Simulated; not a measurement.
Input and steps of a relaxation of cell and atoms on ZrSn2O4 in the borrowed CdGa2S4 type (No. 82) (a plane-wave code, PBEsol). It starts from a supercell of the end of a PBEsol relaxation, slightly strained and with each coordinate displaced at random by about 0.1 Å.

```yaml
crystal:
  lattice:
    - [-2.6997107003, 2.5384431778, 5.5182935878]
    - [2.52303005, -2.5872149681, 5.458284714]
    - [2.7067902299, 2.5942944977, -5.541175038]
  atoms:
    - { symbol: Zr, position: [0.0502768071, 0.0070300925, 0.0522710043] }
    - { symbol: Sn, position: [0.2508125085, 0.7810277169, 0.508664638] }
    - { symbol: Sn, position: [0.5127273753, 0.525817312, 0.0033613081] }
    - { symbol: O, position: [0.1507690349, 0.7075096177, 0.0918393711] }
    - { symbol: O, position: [0.9298430926, 0.8823296964, 0.6223705522] }
    - { symbol: O, position: [0.2672057503, 0.3519287962, 0.4509418241] }
    - { symbol: O, position: [0.6364113225, 0.0811474214, 0.9212767305] }
kpoints:
  mp_grid: { grid: [6, 6, 6] }
hamiltonian:
  xc: pbesol
scf:
  occupations: { method: fermi_dirac, width: 0.05 }
relax:
  f_tol: 0.01
  cell: {}
  max_steps: 120
```

Of the 51 recorded frames of the trajectory, 20 are shown, each with fractional positions and then forces in eV/Å along x, y and z. Some frames, the last among them, repeat a geometry solved again on a basis re-selected at its cell; pressure is positive in compression.

Step 1: energy 0.0 meV/atom from step 1, largest force component 4.956 eV/Å, pressure +6.06 GPa; a = 6.647 Å, b = 6.546 Å, c = 6.690 Å, α = 133.46°, β = 134.73°, γ = 67.37°
```
Zr 0.0503 0.0070 0.0523    -2.744  -4.956  -3.716
Sn 0.2508 0.7810 0.5087     0.371   0.568  -0.486
Sn 0.5127 0.5258 0.0034     0.288   1.146  -0.489
O  0.1508 0.7075 0.0918    -1.106   0.619   0.155
O  0.9298 0.8823 0.6224    -0.579  -0.262   0.702
O  0.2672 0.3519 0.4509     3.632   2.509   2.917
O  0.6364 0.0811 0.9213     0.138   0.376   0.916
```

Step 2: energy -136.6 meV/atom from step 1, largest force component 0.774 eV/Å, pressure +0.73 GPa; a = 6.696 Å, b = 6.594 Å, c = 6.790 Å, α = 133.58°, β = 135.21°, γ = 66.63°
```
Zr 0.0088 0.0042 0.0244    -0.520  -0.689  -0.428
Sn 0.2560 0.7798 0.5102    -0.164   0.146  -0.774
Sn 0.5297 0.5250 0.0233     0.074  -0.102  -0.109
O  0.1558 0.7062 0.0891    -0.191  -0.254   0.590
O  0.9338 0.8829 0.6205     0.096   0.226  -0.105
O  0.2877 0.3432 0.4612     0.448   0.426   0.295
O  0.6262 0.0955 0.9219     0.256   0.248   0.532
```

Step 3: energy -149.2 meV/atom from step 1, largest force component 0.595 eV/Å, pressure -0.28 GPa; a = 6.688 Å, b = 6.599 Å, c = 6.810 Å, α = 133.83°, β = 135.18°, γ = 65.83°
```
Zr 0.9976 0.0076 0.0195    -0.384   0.407   0.263
Sn 0.2611 0.7683 0.5080    -0.064   0.069  -0.595
Sn 0.5270 0.5317 0.0268    -0.034  -0.311   0.002
O  0.1598 0.7107 0.0906    -0.114  -0.309   0.306
O  0.9381 0.8772 0.6215     0.160   0.307  -0.037
O  0.2952 0.3376 0.4648     0.076  -0.151  -0.117
O  0.6192 0.1036 0.9194     0.361  -0.012   0.179
```

Step 4: energy -172.7 meV/atom from step 1, largest force component 0.487 eV/Å, pressure -0.79 GPa; a = 6.569 Å, b = 6.626 Å, c = 6.811 Å, α = 134.29°, β = 134.99°, γ = 64.25°
```
Zr 0.9956 0.0068 0.0174     0.327   0.487   0.320
Sn 0.2703 0.7503 0.5100     0.180   0.119  -0.423
Sn 0.5164 0.5453 0.0233    -0.426  -0.171   0.000
O  0.1622 0.7087 0.0873    -0.240  -0.150   0.034
O  0.9547 0.8676 0.6290     0.066   0.344   0.356
O  0.2883 0.3389 0.4644    -0.311  -0.386  -0.341
O  0.6106 0.1191 0.9193     0.404  -0.244   0.053
```

Step 5: energy -219.9 meV/atom from step 1, largest force component 0.844 eV/Å, pressure -0.22 GPa; a = 6.344 Å, b = 6.629 Å, c = 6.759 Å, α = 134.62°, β = 134.13°, γ = 62.44°
```
Zr 0.9918 0.0068 0.0161     0.844   0.500   0.159
Sn 0.2815 0.7346 0.5226     0.003   0.200  -0.226
Sn 0.5068 0.5473 0.0057    -0.620   0.053  -0.024
O  0.1612 0.7001 0.0755    -0.224  -0.155  -0.092
O  0.9846 0.8682 0.6496     0.058   0.155   0.615
O  0.2763 0.3372 0.4585    -0.495  -0.426  -0.524
O  0.5959 0.1426 0.9227     0.434  -0.326   0.091
```

Step 6: energy -250.1 meV/atom from step 1, largest force component 1.063 eV/Å, pressure +2.10 GPa; a = 6.090 Å, b = 6.645 Å, c = 6.666 Å, α = 134.52°, β = 132.45°, γ = 61.31°
```
Zr 0.9867 0.0107 0.0180     0.865   0.484  -0.439
Sn 0.2991 0.7119 0.5361    -0.943   0.364   1.063
Sn 0.5002 0.5334 0.9783    -0.094   0.230   0.103
O  0.1498 0.6888 0.0520     0.091  -0.242  -0.051
O  0.0217 0.8897 0.6840     0.642  -0.537   0.010
O  0.2594 0.3322 0.4512    -0.382  -0.302  -0.436
O  0.5812 0.1700 0.9312    -0.179   0.002  -0.250
```

Step 7: energy -287.9 meV/atom from step 1, largest force component 0.383 eV/Å, pressure -0.10 GPa; a = 5.956 Å, b = 6.729 Å, c = 6.485 Å, α = 134.23°, β = 130.58°, γ = 62.66°
```
Zr 0.9854 0.0166 0.0250     0.355  -0.015  -0.120
Sn 0.3237 0.6991 0.5236     0.015  -0.035   0.319
Sn 0.4966 0.5221 0.9757     0.007   0.081   0.225
O  0.1302 0.6994 0.0527     0.086   0.106  -0.233
O  0.0403 0.9060 0.6966    -0.008  -0.031   0.265
O  0.2507 0.3306 0.4529    -0.072  -0.207  -0.228
O  0.5711 0.1630 0.9243    -0.383   0.101  -0.227
```

Step 8: energy -307.3 meV/atom from step 1, largest force component 0.707 eV/Å, pressure -0.77 GPa; a = 5.815 Å, b = 6.765 Å, c = 6.204 Å, α = 133.82°, β = 128.04°, γ = 64.70°
```
Zr 0.9866 0.0193 0.0314    -0.021  -0.554  -0.121
Sn 0.3431 0.6968 0.5117     0.707  -0.229   0.057
Sn 0.4976 0.5125 0.9790    -0.245  -0.049   0.140
O  0.1141 0.7113 0.0638    -0.016   0.379  -0.163
O  0.0601 0.9206 0.7042    -0.271   0.131   0.020
O  0.2346 0.3336 0.4544     0.256   0.093  -0.114
O  0.5620 0.1427 0.9062    -0.411   0.229   0.181
```

Step 9: energy -325.4 meV/atom from step 1, largest force component 0.356 eV/Å, pressure +0.77 GPa; a = 5.904 Å, b = 6.684 Å, c = 5.989 Å, α = 132.23°, β = 127.32°, γ = 65.10°
```
Zr 0.9862 0.0172 0.0304    -0.173  -0.041  -0.187
Sn 0.3662 0.7278 0.5531     0.130  -0.356   0.084
Sn 0.4910 0.4975 0.9566     0.114  -0.014  -0.007
O  0.1285 0.7196 0.0941    -0.131   0.292   0.105
O  0.0603 0.9218 0.6989    -0.201   0.124   0.267
O  0.1988 0.3360 0.4462     0.182   0.103  -0.104
O  0.5670 0.1170 0.8716     0.079  -0.109  -0.157
```

Step 10: energy -325.8 meV/atom from step 1, largest force component 0.630 eV/Å, pressure +1.11 GPa; a = 5.966 Å, b = 6.674 Å, c = 5.995 Å, α = 132.17°, β = 127.34°, γ = 65.81°
```
Zr 0.9872 0.0121 0.0269     0.070  -0.209   0.062
Sn 0.3536 0.7401 0.5452    -0.115   0.630  -0.512
Sn 0.4937 0.4985 0.9624    -0.222  -0.022   0.094
O  0.1398 0.7188 0.0989    -0.122  -0.449   0.316
O  0.0598 0.9234 0.6981     0.068   0.034   0.112
O  0.1934 0.3366 0.4507    -0.048   0.094  -0.330
O  0.5705 0.1072 0.8685     0.369  -0.079   0.256
```

Step 42: energy -376.4 meV/atom from step 1, largest force component 0.051 eV/Å, pressure +0.01 GPa; a = 6.163 Å, b = 7.252 Å, c = 5.959 Å, α = 132.12°, β = 124.03°, γ = 57.35°
```
Zr 0.9760 0.0370 0.0492    -0.034  -0.020  -0.011
Sn 0.4374 0.7546 0.5815     0.015  -0.005  -0.042
Sn 0.4238 0.4294 0.8127    -0.020  -0.009   0.020
O  0.1866 0.7545 0.1412    -0.010  -0.008  -0.014
O  0.1317 0.9268 0.7621    -0.007   0.009   0.028
O  0.0808 0.3367 0.4502     0.051   0.043   0.017
O  0.5617 0.0977 0.8540     0.005  -0.009   0.001
```

Step 43: energy -376.6 meV/atom from step 1, largest force component 0.045 eV/Å, pressure +0.01 GPa; a = 6.167 Å, b = 7.247 Å, c = 5.949 Å, α = 132.11°, β = 124.02°, γ = 57.23°
```
Zr 0.9757 0.0373 0.0496    -0.020  -0.008  -0.034
Sn 0.4376 0.7546 0.5824    -0.004  -0.009   0.015
Sn 0.4244 0.4290 0.8108    -0.004  -0.009  -0.045
O  0.1866 0.7534 0.1404    -0.002   0.006   0.011
O  0.1315 0.9275 0.7626    -0.003  -0.004   0.018
O  0.0806 0.3370 0.4511     0.028   0.019   0.022
O  0.5615 0.0979 0.8538     0.006   0.004   0.012
```

Step 44: energy -376.6 meV/atom from step 1, largest force component 0.020 eV/Å, pressure +0.03 GPa; a = 6.173 Å, b = 7.246 Å, c = 5.944 Å, α = 132.07°, β = 124.02°, γ = 57.22°
```
Zr 0.9757 0.0372 0.0493     0.007   0.007   0.020
Sn 0.4377 0.7546 0.5826     0.001   0.002  -0.007
Sn 0.4238 0.4283 0.8107    -0.004  -0.007   0.002
O  0.1872 0.7537 0.1406    -0.004   0.005  -0.009
O  0.1312 0.9284 0.7624     0.003  -0.001   0.000
O  0.0803 0.3372 0.4510    -0.003   0.000   0.001
O  0.5620 0.0974 0.8540     0.000  -0.006  -0.007
```

Step 45: energy -376.6 meV/atom from step 1, largest force component 0.007 eV/Å, pressure +0.01 GPa; a = 6.174 Å, b = 7.247 Å, c = 5.945 Å, α = 132.07°, β = 124.01°, γ = 57.24°
```
Zr 0.9758 0.0372 0.0494     0.000   0.003   0.007
Sn 0.4375 0.7547 0.5826     0.000   0.002  -0.002
Sn 0.4238 0.4282 0.8107    -0.001  -0.001   0.000
O  0.1871 0.7536 0.1405    -0.001   0.003  -0.003
O  0.1312 0.9285 0.7625     0.003  -0.001   0.001
O  0.0804 0.3372 0.4510    -0.001   0.000   0.000
O  0.5622 0.0973 0.8540     0.000  -0.005  -0.003
```

Step 46: energy -376.9 meV/atom from step 1, largest force component 0.007 eV/Å, pressure +0.03 GPa; a = 6.174 Å, b = 7.247 Å, c = 5.945 Å, α = 132.07°, β = 124.01°, γ = 57.24°
```
Zr 0.9758 0.0372 0.0494     0.001   0.003   0.007
Sn 0.4375 0.7547 0.5826     0.000   0.001  -0.004
Sn 0.4238 0.4282 0.8107    -0.001   0.000   0.001
O  0.1871 0.7536 0.1405    -0.001   0.003  -0.003
O  0.1312 0.9285 0.7625     0.002  -0.001   0.002
O  0.0804 0.3372 0.4510    -0.002  -0.001   0.000
O  0.5622 0.0973 0.8540     0.001  -0.005  -0.002
```

Step 47: energy -376.8 meV/atom from step 1, largest force component 0.019 eV/Å, pressure -0.06 GPa; a = 6.184 Å, b = 7.271 Å, c = 5.929 Å, α = 132.04°, β = 123.89°, γ = 56.99°
```
Zr 0.9754 0.0376 0.0499     0.001   0.019  -0.001
Sn 0.4399 0.7556 0.5843     0.010  -0.006   0.004
Sn 0.4222 0.4257 0.8062    -0.005  -0.012  -0.013
O  0.1887 0.7540 0.1414    -0.011  -0.006   0.007
O  0.1315 0.9299 0.7630    -0.001   0.000  -0.010
O  0.0781 0.3366 0.4517     0.001  -0.002   0.010
O  0.5624 0.0974 0.8542     0.006   0.006   0.003
```

Step 48: energy -376.9 meV/atom from step 1, largest force component 0.008 eV/Å, pressure +0.03 GPa; a = 6.185 Å, b = 7.275 Å, c = 5.928 Å, α = 132.08°, β = 123.94°, γ = 56.90°
```
Zr 0.9755 0.0375 0.0501     0.001  -0.008  -0.004
Sn 0.4401 0.7560 0.5851    -0.005   0.004  -0.003
Sn 0.4223 0.4252 0.8056    -0.002   0.006   0.007
O  0.1894 0.7536 0.1412     0.004   0.002  -0.003
O  0.1308 0.9294 0.7624    -0.006  -0.003   0.007
O  0.0779 0.3370 0.4511     0.004   0.000  -0.004
O  0.5620 0.0981 0.8553     0.004  -0.001   0.000
```

Step 49: energy -377.0 meV/atom from step 1, largest force component 0.008 eV/Å, pressure +0.03 GPa; a = 6.185 Å, b = 7.275 Å, c = 5.928 Å, α = 132.08°, β = 123.94°, γ = 56.90°
```
Zr 0.9755 0.0375 0.0501     0.001  -0.008  -0.005
Sn 0.4401 0.7560 0.5851    -0.005   0.004  -0.003
Sn 0.4223 0.4252 0.8056    -0.002   0.006   0.007
O  0.1894 0.7536 0.1412     0.004   0.002  -0.003
O  0.1308 0.9294 0.7624    -0.006  -0.003   0.007
O  0.0779 0.3370 0.4511     0.004   0.000  -0.004
O  0.5620 0.0981 0.8553     0.004  -0.001   0.000
```

Step 50: energy -377.0 meV/atom from step 1, largest force component 0.005 eV/Å, pressure +0.01 GPa; a = 6.190 Å, b = 7.285 Å, c = 5.921 Å, α = 132.09°, β = 123.90°, γ = 56.78°
```
Zr 0.9753 0.0376 0.0504     0.000   0.000  -0.001
Sn 0.4412 0.7564 0.5859    -0.003   0.000  -0.005
Sn 0.4218 0.4241 0.8036     0.000  -0.002   0.002
O  0.1901 0.7536 0.1415     0.001   0.004   0.000
O  0.1308 0.9294 0.7621    -0.003  -0.001   0.004
O  0.0768 0.3370 0.4514     0.001   0.001  -0.001
O  0.5620 0.0985 0.8559     0.005  -0.002   0.001
```

Step 51: energy -377.0 meV/atom from step 1, largest force component 0.005 eV/Å, pressure +0.01 GPa; a = 6.190 Å, b = 7.285 Å, c = 5.921 Å, α = 132.09°, β = 123.90°, γ = 56.78°
```
Zr 0.9753 0.0376 0.0504     0.000   0.000  -0.001
Sn 0.4412 0.7564 0.5859    -0.003   0.000  -0.005
Sn 0.4218 0.4241 0.8036     0.000  -0.002   0.002
O  0.1901 0.7536 0.1415     0.001   0.004   0.000
O  0.1308 0.9294 0.7621    -0.004  -0.001   0.004
O  0.0768 0.3370 0.4514     0.001   0.001  -0.001
O  0.5620 0.0985 0.8559     0.005  -0.002   0.001
```

In 44 steps the volume changed by +7.1 %; between the first SCF and the last, each on a basis chosen for its cell, the energy fell by 377 meV an atom. Final cell: space group P1 (No. 1), triclinic; a = 5.504 Å, b = 5.700 Å, c = 5.921 Å, α = 64.3°, β = 79.1°, γ = 70.6° in the conventional setting, 22.53 Å³ an atom. Around Zr lie 4 O at 1.91–2.05 Å; around Sn lie 3 O at 2.05–2.18 Å; around Sn lie 3 O at 2.01–2.21 Å; around O lie 1 Zr at 2.01 Å and 2 Sn at 2.18–2.19 Å; around O lie 1 Zr at 1.91 Å and 1 Sn at 2.05 Å; around O lie 1 Zr at 1.92 Å and 1 Sn at 2.01 Å; around O lie 1 Zr at 2.05 Å and 2 Sn at 2.17–2.21 Å.

Run as `dft run input.yaml --threads 4 --pin off --max-ram 4608MiB --backend cpu --events-out ev --progress --plain --runs-dir out`. It took 13 min on 4 threads of Arm Neoverse V1, with other jobs on the host, load about 0.4 per core; peak host memory 0.92 GiB.

Note: simulated data, non-magnetic, for a generated structure that need not be the stable one.
